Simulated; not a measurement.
# Transmission past a defect: Mo wire along [100], 5 atoms a period, Ti in place of one Mo, part 2 of 4

Aim: how much does this defect scatter, and at which energies?

DFT PBE, plane waves, PAW; relaxation of a wire's period (the session's first sound run).

So far. Step 2 (Relaxation of atoms and period): The cell's length comes to 3.564 Å with spin left out. That is +13 % against the start, more than a small adjustment.

## 3. The wire at its relaxed period

This step: DFT PBE, plane waves, PAW; channels and complex bands of a perfect wire.

At the relaxed period the Bloch states of the perfect wire are found at each energy: those that move forward count the open channels, and those that decay describe how a disturbance dies away inside the wire itself. An energy step of 0.035 eV is under the 0.039 eV that the program asks for its thermal average at 300 K.

input.yaml

```yaml
crystal:
  lattice:
    - [9.96, 0.0, 0.0]
    - [0.0, 9.96, 0.0]
    - [0.0, 0.0, 3.5643347948]
  atoms:
    - { symbol: Mo, position: [0.5, 0.5, 0.0] }
    - { symbol: Mo, position: [0.373187915, 0.373187915, 0.5] }
    - { symbol: Mo, position: [0.373187915, 0.626812085, 0.5] }
    - { symbol: Mo, position: [0.626812085, 0.373187915, 0.5] }
    - { symbol: Mo, position: [0.626812085, 0.626812085, 0.5] }
kpoints:
  mp_grid: { grid: [1, 1, 23] }
scf:
  occupations: { method: fermi_dirac, width: 0.05 }
hamiltonian:
  xc: pbe
output:
  transmission:
    e_range: [-1.5, 1.5]
    de: 0.035
    kmesh: [1, 1]
    reduced_basis: true
    leads: [[0, 0]]
```

On the command line:

```console
$ dft run input.yaml --threads 16 --pin off --max-ram 61440MiB --backend cuda --events-out ev --progress --plain --runs-dir out --max-vram 78GiB
```

Numbers of over 12 decimals in the logs are rounded to 6 here.

Output:

```text
[...]
GPU FFT provider: cuFFT
GPU libraries: cuBLAS 13.8.1, cuFFT 12.4.0, cuSOLVER 12.3.2
[...]
Crystal: 5 atoms, lattice volume = 353.588 Å³
Basis set: ecut = 420 eV, 6919 PW (Γ)
Bands: 42, of which v1, the nominal top of the filled ones, is band 35 counted from 1 (34 counted from 0)
Symmetry: 16 space group operations
[...]
k-points: 12 of 23
[...]
GPU buffer pool allocated for 124416 grid points (all kernels)
[...]
SCF iter   1: F=—  HF=-24768.093491 eV  |F-HF|=—  |Δ(HF+E_count)|=         —  Δρ=1.29e-2  dr2=8.13e-1  ethr=1.77e-3  ⟨swp⟩=8.0  Hψ=2236  notcnv=0
[...]
SCF iter   9: F=-24767.955541 eV  HF=-24767.955541 eV  |F-HF|=3.58e-9  |Δ(HF+E_count)|=   1.81e-8  Δρ=1.60e-6  dr2=1.95e-8  ethr=1.43e-10  ⟨swp⟩=5.4  Hψ=1484  notcnv=0
SCF 1 converged in 9 iterations: F = -24767.955541 eV  dr2 = 1.95e-8
[...]
transmission: 7 of 7 steps passed
[...]
Second SCF, for the conductance: iteration 1, dr2 8.075e-4 eV
Second SCF, for the conductance: iteration 2, dr2 1.267e-4 eV
Second SCF, for the conductance: iteration 3, dr2 5.141e-5 eV
Second SCF, for the conductance: iteration 4, dr2 4.833e-6 eV
Second SCF, for the conductance: iteration 5, dr2 4.297e-7 eV
Second SCF, for the conductance: iteration 6, dr2 8.323e-8 eV
transmission: 7 of 7 steps passed
SCF converged after 9 iterations
Free energy (F): -24767.955541 eV
[...]
Internal energy: -24767.905332 eV  (E = F + TS)
E sigma→0 (E₀):  -24767.930437 eV
Entropy (-TS):   -0.050210 eV (-10.042 meV/atom)
Fermi energy:    2.150347 eV
[...]
--- Band table (eV; the first three rows and the last of 12) ---
  k-point 0: bands = [... 31 lower, 1.0732, 1.3000, 1.9191, 1.9191, 1.9829, 2.8654, 2.8654, 2.9888, ... 3 higher]
  k-point 1: bands = [... 31 lower, 1.0389, 1.1529, 1.9300, 1.9300, 2.1524, 2.8685, 2.8685, 2.9595, ... 3 higher]
  k-point 2: bands = [... 31 lower, 0.8883, 0.9464, 1.9607, 1.9607, 2.4848, 2.8637, 2.8763, 2.8763, ... 3 higher]
  k-point 11: bands = [... 31 lower, 1.5401, 1.5401, 1.9612, 1.9612, 2.7367, 2.7367, 2.9797, 3.6748, ... 3 higher]
--- Transmission ---
  basis      : 877 plane waves across, 7 finite elements along
  points     : 1, standing for a mesh of 1 x 1
  on the GPU : 1 of these points
  filling    : by a second SCF (6 iterations) under fermi_dirac of width 0.025852 eV on a mesh of 1 x 1 x 88, whose Fermi level is 2.115101 eV
  energies   : 86 from -1.500000 to 1.475000 eV about the Fermi level, 0.035000 eV apart; the leads are filled to 0.000000 eV, and channels, transmission and decay are at 0.005000 eV
  crystal 0  : Mo5, at the sites [0, 0], period 3.5643 Å: whole cells are its period
    offset         : up to 0.0000 Å between an atom of the period and one for which it stands
    filled         : 0.3 meV over the level at which it is neutral
    channels       : 1.000000e0 a spin
    conductance    : 1.3264e14 S/m² at 300 K; may be off by some 0.0 % by where its bands' edges are placed, 0.4 % from the distance to neutral
```

Run time: 2.5 min. Hardware: 1 × NVIDIA GB200 with 16 threads of Arm Neoverse V2, shared host; peak memory 6.3 GiB.

Reading the cycles: dr2 is the Hartree energy of the density residual (eV), the measure of convergence; HF is the Harris–Foulkes estimate of the energy, which meets the free energy F at convergence.

This step gave:

| Property | Result |
| --- | --- |
| energy at zero smearing | -24767.9304 eV |
| channels of the lower lead | 1 |
| conductance of the lead as this run defines it | 1.698 G₀ |
| band gap on the path through both edges | 0 eV |

The open channels of the lead, one spin by energy, zero at the Fermi level:

```tsv
energy (eV)	open channels of the lead, one spin
-1.500	7
-1.395	5
-1.290	5
-1.185	5
-1.115	5
-1.010	3
-0.905	3
-0.800	2
-0.695	2
-0.590	2
-0.485	0
-0.415	0
-0.310	0
-0.205	0
-0.100	5
0.005	1
0.110	1
0.215	3
0.285	3
0.390	3
0.495	3
0.600	3
0.705	5
0.810	7
0.915	1
0.985	1
1.090	1
1.195	4
1.300	5
1.405	5
```

The slowest values at each energy, most degenerate partners merged, listed up to 1.5 1/Å. The Im kz of the slowest decaying states by energy, zero at the Fermi level:

```tsv
energy (eV)	decay 1 (Å⁻¹)	decay 2 (Å⁻¹)	decay 3 (Å⁻¹)	decay 4 (Å⁻¹)
-1.500	0.0877	0.229	0.232	0.285
-1.395	0.152	0.261	0.282	0.338
-1.290	0.259	0.273	0.277	0.419
-1.185	0.271	0.279	0.323	0.481
-1.115	0.266	0.280	0.353	0.515
-1.010	0.0667	0.0949	0.254	0.279
-0.905	0.141	0.164	0.233	0.276
-0.800	0.0156	0.181	0.213	0.269
-0.695	0.0538	0.209	0.223	0.261
-0.590	0.0668	0.230	0.230	0.250
-0.485	0.0708	0.178	0.235	0.237
-0.415	0.0696	0.183	0.227	0.238
-0.310	0.0618	0.168	0.209	0.241
-0.205	0.0437	0.0991	0.108	0.187
-0.100	0.146	0.159	0.243	0.274
0.005	0.111	0.122	0.217	0.243
0.110	0.0580	0.178	0.242	0.250
0.215	0.208	0.24	0.260	0.270
0.285	0.219	0.238	0.256	0.266
0.390	0.227	0.232	0.235	0.257
0.495	0.184	0.226	0.231	0.246
0.600	0.0828	0.215	0.226	0.231
0.705	0.190	0.212	0.220	0.248
0.810	0.188	0.192	0.212	0.421
0.915	0.0256	0.0953	0.152	0.157
0.985	0.0572	0.129	0.189	0.197
1.090	0.0589	0.0804	0.134	0.183
1.195	0.0939	0.112	0.153	0.175
1.300	0.0511	0.101	0.160	0.257
1.405	0.103	0.130	0.143	0.259
```

By hand: the program gives 1.3264 × 10^14 S/m² over the cell's cross-section of 99.20 Å² = 9.920 × 10^-19 m², so one cell conducts 1.316 × 10^-4 S. Divided by G0 = 2e²/h = 7.748 × 10^-5 S this is 1.70 G0, a resistance of 7.60 kΩ.

At the computed energy nearest the Fermi level there are 1 channel a spin, and the thermal average gives 1.70 G₀.

(Continued in part 3 of 4.)

[Logs are printed without paths, hosts, clocks, repeated set-up lines and the standing remarks that a program may print on its own settings, such as how far it seeks lower states.]

[Hosts, paths, dates, database ids (printed as entryN), source tags and the programs' standing remarks are cut or masked in the printed files.]
